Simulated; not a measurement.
input.yaml

```yaml
crystal:
  lattice:
    - [-3.0808540294, 3.1142395966, 1.6433802173]
    - [3.1142395966, -3.0808540294, 1.6433802173]
    - [3.0588148752, 3.0588148752, -1.5822344898]
  atoms:
    - { symbol: Bi, position: [0.0001780374, 0.9998219626, 1.0] }
    - { symbol: Bi, position: [0.7498219626, 0.2501780374, 0.5] }
hamiltonian:
  xc: pbe
  pseudopotentials:
    kind: paw
    paw:
      Bi: "pseudopotentials/Bi.paw"
basis:
  ecutwfc: 420
  fft_grid_basis: typed
kpoints:
  mp_grid: { grid: [12, 12, 8], shift: [0, 0, 0] }
magnetization:
  spin_polarized: false
scf:
  occupations: { method: fermi_dirac, width: 0.1 }
  lower_state_search: "off"
output:
  stress: true
```

and its output:

```
Engine: dft, x86_64-unknown-linux-gnu
Pseudopotentials: kind: paw
Pseudopotential: Bi, paw, valence charge 15, recommended cutoff 420 eV (normal) 
Functional definition: PBE
  parameter kappa = 0.804
  parameter beta = 0.06672455060314922
  exchange = pbe_x(kappa = kappa, mu = beta*pi^2/3)
  correlation = pbe_c(beta = beta)
Crystal: 2 atoms, lattice volume = 62.610 Å³
Basis set: ecut = 420 eV, 1243 PW (Γ)
Bands: 19, of which v1, the nominal top of the filled ones, is band 15 counted from 1 (14 counted from 0)
Symmetry: 4 space group operations
Space group: C2/c (ITA 15), of the structure as read, at distance tolerance 4.0e-5 Å
k-points: 320 of 1152
Non-local potential: Bi, projectors of the file, l = 0: 2, l = 1: 2, l = 2: 2, l = 3: 2
PAW form: soft (Blöchl's): semilocal exchange-correlation on the pseudo side does not see the compensation charge
PAW one-centre angular grid: Bi, 590 points (default); XC on 64 Gauss nodes
Initial density: superposition of atomic densities (neutral atoms: chi_scale 0, normalization atom), corrected by the library's trained network
Initial wavefunctions: pseudopotential atomic-orbital guess
Functional: x = pbe(κ = 0.804, μ = 0.2195149727645171), c = pbe(β = 0.06672455060314922)
SCF iter   1: F=—  HF=-24792.948589 eV  |F-HF|=—  |Δ(HF+E_count)|=         —  Δρ=1.07e-3  dr2=8.09e-4  ethr=1.77e-3  ⟨swp⟩=5.9  Hψ=28663  notcnv=0
SCF iter   2: F=—  HF=-24792.947488 eV  |F-HF|=—  |Δ(HF+E_count)|=   1.10e-3  Δρ=7.19e-4  dr2=3.29e-4  ethr=2.70e-6  ⟨swp⟩=2.4  Hψ=13607  notcnv=0
SCF iter   3: F=—  HF=-24792.947491 eV  |F-HF|=—  |Δ(HF+E_count)|=   2.58e-6  Δρ=2.47e-4  dr2=4.54e-5  ethr=1.10e-6  ⟨swp⟩=3.0  Hψ=11070  notcnv=0
SCF iter   4: F=—  HF=-24792.947481 eV  |F-HF|=—  |Δ(HF+E_count)|=   9.43e-6  Δρ=1.41e-4  dr2=8.73e-6  ethr=1.51e-7  ⟨swp⟩=2.1  Hψ=8132  notcnv=0
SCF iter   5: F=—  HF=-24792.947478 eV  |F-HF|=—  |Δ(HF+E_count)|=   3.46e-6  Δρ=1.64e-5  dr2=1.56e-7  ethr=2.91e-8  ⟨swp⟩=2.0  Hψ=10888  notcnv=0
SCF iter   6: F=-24792.947478 eV  HF=-24792.947478 eV  |F-HF|=5.62e-8  |Δ(HF+E_count)|=   7.95e-8  Δρ=1.20e-5  dr2=6.26e-8  ethr=3.33e-10  ⟨swp⟩=5.0  Hψ=23490  notcnv=0
SCF 1 converged in 6 iterations: F = -24792.947478 eV  dr2 = 6.26e-8
SCF converged after 6 iterations
Free energy (F): -24792.947478 eV
Harris-Foulkes:  -24792.947478 eV  (|F-HF|=5.62e-8)
Internal energy: -24792.910544 eV  (E = F + TS)
E sigma→0 (E₀):  -24792.929011 eV
Entropy (-TS):   -0.036934 eV (-18.467 meV/atom)
Fermi energy:    11.611264 eV
--- Per-component energies (eV) ---
  E_band       = -167.642444
  E_kinetic    = 606.341719
  E_local      = -2870.123607  (includes V_loc(G=0)·N_el)
  E_nonlocal   = 1119.366980
  E_hartree    = 919.114124
  E_xc         = -303.611516
  E_vxc        = -289.895482  (∫ρ·V_xc dr)
  E_paw        = -21325.989258  (= ΣΔE_a)
  E_vpaw       = -571.572313  (= ΣTr[D̂ρ^β])
  E_aug_tail   = -0.000867  (compensation charges beyond the density's cutoff)
  E_ewald      = -2938.008120
  E_smearing   = -0.036934  (= −TS)
  E_closure    = -0.000000  (closes the sum)
  Σ components = -24792.947478   (vs F -24792.947478, Δ=0.00e0)
--- Stress (GPa, compression-positive) ---
        4.949639       0.183620      -0.146439
        0.183620       4.949639      -0.146439
       -0.146439      -0.146439       5.011510
  P = ⅓ Tr σ = 4.9703 GPa (49.703 kbar)
```

Command:

```sh
dft run input.yaml --threads 1 --pin off --max-ram 3584MiB --backend cpu --events-out ev --progress --plain --runs-dir out
```

On 1 thread of Intel(R) Xeon(R) Platinum 8259CL CPU @ 2.50GHz (Skylake/Cascade Lake) (shared host) this took about 25 s of wall time and 24 s of CPU time.
